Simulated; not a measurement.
**Structures of Ta3P: which is lowest?**

Plane-wave DFT with scalar-relativistic PAW potentials, cutoff 420 eV, Γ-centred meshes chosen by cell and gap, Gaussian smearing with energies taken to zero width. Every cell was relaxed (cell and atoms) in a run of its own, within the symmetry of its start. Functional: PBE.

Relaxed structures (starts from databases or built by putting these elements on another compound's sites):
A. Pm-3m, 4 atoms in the computed cell, a = 4.039 Å; sites (symmetry × multiplicity) Ta 4/mm.m × 3, P m-3m × 1; start: built
B. P6_3/mmc, 8 atoms in the computed cell, a = 4.542 Å, c = 7.589 Å; sites (symmetry × multiplicity) Ta -6m2 × 2 + 3m. × 4, P -6m2 × 2; start: built
C. I4/mmm, 4 atoms in the computed cell, a = 3.874 Å, c = 8.900 Å; sites (symmetry × multiplicity) Ta -4m2 × 4 + 4/mmm × 2, P 4/mmm × 2; start: built

Question: Rank them by energy. Could pressure change the order?

Answer:
| structure | group | E − E(lowest) (meV/atom) | V (Å³/atom) | gap on mesh (eV) |
| --- | --- | --- | --- | --- |
| A | Pm-3m | 0.0 | 16.47 | 0.00 |
| B | P6_3/mmc | 27.7 | 16.95 | 0.00 |
| C | I4/mmm | 65 | 16.70 | 0.00 |

A is lowest, 28 meV/atom under B. The lowest is also the densest of these, so pressure wouldn't bring one of the others in at first order. Other structures may lie lower than all of these, and vibrations aren't counted.

Spin-orbit coupling is left out, which matters for the bands of heavy elements.

Run times: 3 timed runs behind this (PBE cell relaxation; inputs of 4 to 8 atoms) took 25 s to 2.4 min of wall time each, on one thread of Arm Neoverse V2 or Intel Xeon Platinum 8375C (Ice Lake). Launch command: `dft run input.yaml --threads 1 --pin off --max-ram 2560MiB --backend cpu --events-out ev --progress --plain --runs-dir out`. The hosts were shared, so the times are rough. The program was a development build.
